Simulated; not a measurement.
An input:

```yaml
crystal:
  lattice:
    - [0.0, 1.7104399105, 1.7104399105]
    - [1.7104399105, 0.0, 1.7104399105]
    - [1.7104399105, 1.7104399105, 0.0]
  atoms:
    - { symbol: Ni, position: [0.0, 0.0, 0.0] }
hamiltonian:
  xc: lda
  pseudopotentials:
    kind: paw
    paw:
      Ni: "pseudopotentials/Ni.paw"
basis:
  ecutwfc: 420
  fft_grid_basis: typed
kpoints:
  mp_grid: { grid: [16, 16, 16], shift: [0, 0, 0] }
magnetization:
  spin_polarized: false
scf:
  occupations: { method: fermi_dirac, width: 0.3 }
  lower_state_search: "off"
output:
  stress: true
```

Terminal output

```
Warning: the record states the generating functional pbe (its physics header spells it `PBE`), which answers neither for hamiltonian.xc's functional nor for the lda family's — results may be inconsistent (PPs are generated against a specific XC)
Engine: dft, aarch64-unknown-linux-gnu
Pseudopotentials: kind: paw
Pseudopotential: Ni, paw, valence charge 18, recommended cutoff 420 eV (normal) 
Functional definition: SPW92
  exchange = slater_x
  correlation = pw_c
Crystal: 1 atoms, lattice volume = 10.008 Å³
Basis set: ecut = 420 eV, 181 PW (Γ)
Bands: 13, of which v1, the nominal top of the filled ones, is band 9 counted from 1 (8 counted from 0)
Symmetry: 48 space group operations
Space group: Fm-3m (ITA 225), of the structure as read, at distance tolerance 2.2e-5 Å
k-points: 145 of 4096
Non-local potential: Ni, projectors of the file, l = 0: 3, l = 1: 2, l = 2: 3, l = 3: 1
PAW form: soft (Blöchl's): semilocal exchange-correlation on the pseudo side does not see the compensation charge
PAW frozen core: Ni, regenerated for the run's functional, and the local potential with it (the file was generated under x = pbe(κ = 0.804, μ = 0.2195149727645171), c = pbe(β = 0.06672455060314922))
PAW one-centre angular grid: Ni, 590 points (default); XC on 64 Gauss nodes
Initial density: superposition of atomic densities (neutral atoms: chi_scale 0, normalization atom), corrected by the library's trained network
Initial wavefunctions: pseudopotential atomic-orbital guess
Functional: x = slater, c = lda
SCF iter   1: F=—  HF=-5773.627205 eV  |F-HF|=—  |Δ(HF+E_count)|=         —  Δρ=2.74e-2  dr2=3.31e-2  ethr=1.77e-3  ⟨swp⟩=5.0  Hψ=9194  notcnv=0
SCF iter   2: F=—  HF=-5773.619654 eV  |F-HF|=—  |Δ(HF+E_count)|=   7.55e-3  Δρ=3.97e-3  dr2=3.23e-4  ethr=1.84e-4  ⟨swp⟩=1.0  Hψ=3072  notcnv=0
SCF iter   3: F=—  HF=-5773.619674 eV  |F-HF|=—  |Δ(HF+E_count)|=   2.03e-5  Δρ=1.47e-3  dr2=4.10e-5  ethr=1.79e-6  ⟨swp⟩=2.3  Hψ=2825  notcnv=0
SCF iter   4: F=—  HF=-5773.619695 eV  |F-HF|=—  |Δ(HF+E_count)|=   2.14e-5  Δρ=5.71e-5  dr2=6.54e-8  ethr=2.28e-7  ⟨swp⟩=1.8  Hψ=2686  notcnv=0
iter 5 did not close the SCF: its close was put off for the readings that it lacked (scf_convergence_deferred on its scf_iter line)
SCF iter   5: F=-5773.619695 eV  HF=-5773.619695 eV  |F-HF|=5.29e-8  |Δ(HF+E_count)|=   1.03e-7  Δρ=2.01e-5  dr2=1.57e-8  ethr=3.63e-10  ⟨swp⟩=2.0  Hψ=3319  notcnv=0
SCF iter   6: F=-5773.619695 eV  HF=-5773.619695 eV  |F-HF|=1.95e-9  |Δ(HF+E_count)|=   1.39e-8  Δρ=3.99e-6  dr2=5.87e-10  ethr=8.70e-11  ⟨swp⟩=3.0  Hψ=7270  notcnv=0
SCF 1 converged in 6 iterations: F = -5773.619695 eV  dr2 = 5.87e-10
SCF converged after 6 iterations
Free energy (F): -5773.619695 eV
Harris-Foulkes:  -5773.619695 eV  (|F-HF|=1.95e-9)
Internal energy: -5773.175583 eV  (E = F + TS)
E sigma→0 (E₀):  -5773.397639 eV
Entropy (-TS):   -0.444112 eV (-444.112 meV/atom)
Fermi energy:    19.715888 eV
--- Per-component energies (eV) ---
  E_band       = -255.654964
  E_kinetic    = 284.553396
  E_local      = -3300.254732  (includes V_loc(G=0)·N_el)
  E_nonlocal   = 637.921446
  E_hartree    = 1378.162327
  E_xc         = -85.455602
  E_vxc        = -110.640511  (∫ρ·V_xc dr)
  E_paw        = -1562.059980  (= ΣΔE_a)
  E_vpaw       = -523.561571  (= ΣTr[D̂ρ^β])
  E_aug_tail   = 0.000689  (compensation charges beyond the density's cutoff)
  E_ewald      = -3126.477247
  E_core_change = 0.434120  (= ΣΔE_core)
  E_smearing   = -0.444112  (= −TS)
  E_closure    = -0.000000  (closes the sum)
  Σ components = -5773.619695   (vs F -5773.619695, Δ=0.00e0)
--- Stress (GPa, compression-positive) ---
        2.923404       0.000000      -0.000000
        0.000000       2.923404       0.000000
        0.000000       0.000000       2.923404
  P = ⅓ Tr σ = 2.9234 GPa (29.234 kbar)
```

Launched by

```sh
dft run input.yaml --threads 2 --pin off --max-ram 5120MiB --backend cpu --events-out ev --progress --plain --runs-dir out
```

On 2 threads of Arm Neoverse V1 (shared host) this took about 0.96 s of wall time and 1.7 s of CPU time, with 0.27 GiB at the peak.
